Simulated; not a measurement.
The calculation used an electronic-structure code, DFT PBE, scalar-relativistic, plane waves, PAW, and for the lanthanide a 4f-in-core norm-conserving potential. Each cell gets a short relaxation within its symmetry: 690 eV, a coarse mesh through Γ, smearing of 0.2 eV, at most 16 steps to 0.08 eV/Å and 0.8 GPa. No spin polarisation. Energies are free energies per atom, good to about 0.1 eV/atom between metallic cells, end volumes are rough, and groups of ends are read at 0.1 Å.

These relaxed cells of Li₄TmGe both derive from the bcc lattice, more or less distorted, and differ in how Li, Tm and Ge are arranged on its sites.

Cell 1.

```cif
data_structure
_symmetry_space_group_name_H-M 'P4/mmm'
_symmetry_Int_Tables_number 123
_cell_length_a 3.1990
_cell_length_b 3.1990
_cell_length_c 11.2836
_cell_angle_alpha 90.000
_cell_angle_beta 90.000
_cell_angle_gamma 90.000
_cell_volume 115.47
loop_
_atom_site_label
_atom_site_type_symbol
_atom_site_symmetry_multiplicity
_atom_site_Wyckoff_symbol
_atom_site_fract_x
_atom_site_fract_y
_atom_site_fract_z
_atom_site_occupancy
Li1 Li 2 h 0.50000 0.50000 0.21693 1
Li2 Li 2 g 0.00000 0.00000 0.62714 1
Tm1 Tm 1 a 0.00000 0.00000 0.00000 1
Ge1 Ge 1 d 0.50000 0.50000 0.50000 1
```

Cell 2.

```cif
data_structure
_symmetry_space_group_name_H-M 'P4mm'
_symmetry_Int_Tables_number 99
_cell_length_a 3.4514
_cell_length_b 3.4514
_cell_length_c 10.1661
_cell_angle_alpha 90.000
_cell_angle_beta 90.000
_cell_angle_gamma 90.000
_cell_volume 121.10
loop_
_atom_site_label
_atom_site_type_symbol
_atom_site_symmetry_multiplicity
_atom_site_Wyckoff_symbol
_atom_site_fract_x
_atom_site_fract_y
_atom_site_fract_z
_atom_site_occupancy
Li1 Li 1 b 0.50000 0.50000 0.22574 1
Li2 Li 1 a 0.00000 0.00000 0.74279 1
Li3 Li 1 b 0.50000 0.50000 0.89772 1
Li4 Li 1 a 0.00000 0.00000 0.07987 1
Tm1 Tm 1 a 0.00000 0.00000 0.44141 1
Ge1 Ge 1 b 0.50000 0.50000 0.61248 1
```

Question: Which ordering is lower in energy, and by how much?

Answer: Cell 2 (P4mm) is lower; cell 1 (P4/mmm) lies about 0.13 eV/atom higher. Cell 2, 20.2 Å³/atom: Li on its first site is surrounded by 4 Li at 2.86 Å, 4 Tm at 3.28 Å and 5 Li at 3.33–3.45 Å; Li on its second site has 4 Ge at 2.78 Å, 4 Li at 2.90 Å, 1 Tm at 3.06 Å and 5 Li at 3.43–3.45 Å; Tm has 4 Ge at 3.00 Å, 1 Li at 3.06 Å, 4 Li at 3.28 Å, 4 Tm at 3.45 Å and 1 Li at 3.68 Å; Ge is surrounded by 5 Li at 2.78–2.90 Å and 4 Tm at 3.00 Å; 2 more sites not described. Cell 1, 19.2 Å³/atom: Li on its first site has 4 Li at 2.87 Å, 1 Ge at 3.19 Å, 4 Li at 3.20 Å and 4 Tm at 3.33 Å; around Li on its second site lie 4 Ge at 2.68 Å, 5 Li at 2.87 Å and 4 Li at 3.20 Å; around Tm lie 4 Tm at 3.20 Å and 8 Li at 3.33 Å; around Ge lie 8 Li at 2.68 Å, 2 Li at 3.19 Å and 4 Ge at 3.20 Å.

Cells relaxed within their symmetry can be saddle points. Other orderings may lie lower.

The lanthanide is trivalent by construction, without f bands, f moments or other valences.

Timing: of two of the runs behind this (PBE cell relaxation; inputs of 6 atoms), the shorter took 29 s of wall time and the longer 54 s, on one thread of Arm Neoverse V2. Launch command: `dft run input.yaml --threads 1 --pin off --max-ram 2816MiB --backend cpu --events-out ev --progress --plain --runs-dir out`. The hosts were shared with other jobs. The program was a development build.
